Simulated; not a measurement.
The calculation used an electronic-structure code, DFT PBE, scalar-relativistic, plane waves, PAW. All cells share a 420 eV cutoff and Γ-centred k meshes spaced at most about 0.3 Å⁻¹ (about 0.25 or finer for metals, 2π included). No spin polarisation.

Temperature and zero-point effects are left out.

Compare these two cells of CaTl₂Ge₂, each relaxed at this level.

A.

```yaml
crystal:
  lattice:
    - [4.66886, 0.00000, 0.00000]
    - [-2.33443, 4.04335, 0.00000]
    - [0.00000, 0.00000, 7.27037]
  atoms:
    - { symbol: Ca, position: [0.00000, 0.00000, 0.00000] }
    - { symbol: Tl, position: [0.33333, 0.66667, 0.65172] }
    - { symbol: Tl, position: [0.66667, 0.33333, 0.34828] }
    - { symbol: Ge, position: [0.33333, 0.66667, 0.21853] }
    - { symbol: Ge, position: [0.66667, 0.33333, 0.78147] }
```

B.

```yaml
crystal:
  lattice:
    - [-2.25760, 2.25760, 6.85849]
    - [2.25760, -2.25760, 6.85849]
    - [2.25760, 2.25760, -6.85849]
  atoms:
    - { symbol: Ca, position: [0.00000, 0.00000, 0.00000] }
    - { symbol: Tl, position: [0.75000, 0.25000, 0.50000] }
    - { symbol: Tl, position: [0.25000, 0.75000, 0.50000] }
    - { symbol: Ge, position: [0.58845, 0.58845, 0.00000] }
    - { symbol: Ge, position: [0.41155, 0.41155, 0.00000] }
```

Question: Which form is favoured at zero pressure, and by what margin per atom?

Answer: They are level within the accuracy (1 meV/atom apart, with B the lower in these runs). A has space group P-3m1 (No. 164), 27.4 Å³/atom and no gap on its mesh; B has space group I4/mmm (No. 139), 28.0 Å³/atom and no gap. Counting Ge atoms around Ca and Tl (those within 1.25 times the shortest such distance or 1.15 times the sum of covalent radii; a plus sign parts nearer from farther groups; the shortest distance is added where it is long for a bond), A has Ca 6, Tl 3+1 and B has Ca 8, Tl 4 from 3.2 Å. B holds Ge–Ge pairs (shortest 2.43 Å); in A the shortest Ge–Ge distance is 4.17 Å. In A, Ca is surrounded by 6 Ge at 3.13 Å and 6 Tl at 3.70 Å; Tl has 3 Ge at 2.86 Å, 1 Ge at 3.15 Å, 3 Tl at 3.48 Å and 3 Ca at 3.70 Å; Ge has 3 Tl at 2.86 Å, 3 Ca at 3.13 Å and 1 Tl at 3.15 Å. In B, around Ca lie 8 Ge at 3.42 Å; around Tl lie 4 Ge at 3.16 Å and 4 Tl at 3.19 Å; around Ge lie 1 Ge at 2.43 Å, 4 Tl at 3.16 Å and 4 Ca at 3.42 Å. Both come from invented guesses.

For metals, differences of a few meV/atom aren't resolved. Spin–orbit coupling, which can matter for Tl, is left out. The zero gap of P-3m1 may come from the functional, which often closes small gaps. Cells relaxed within their symmetry can be saddle points.
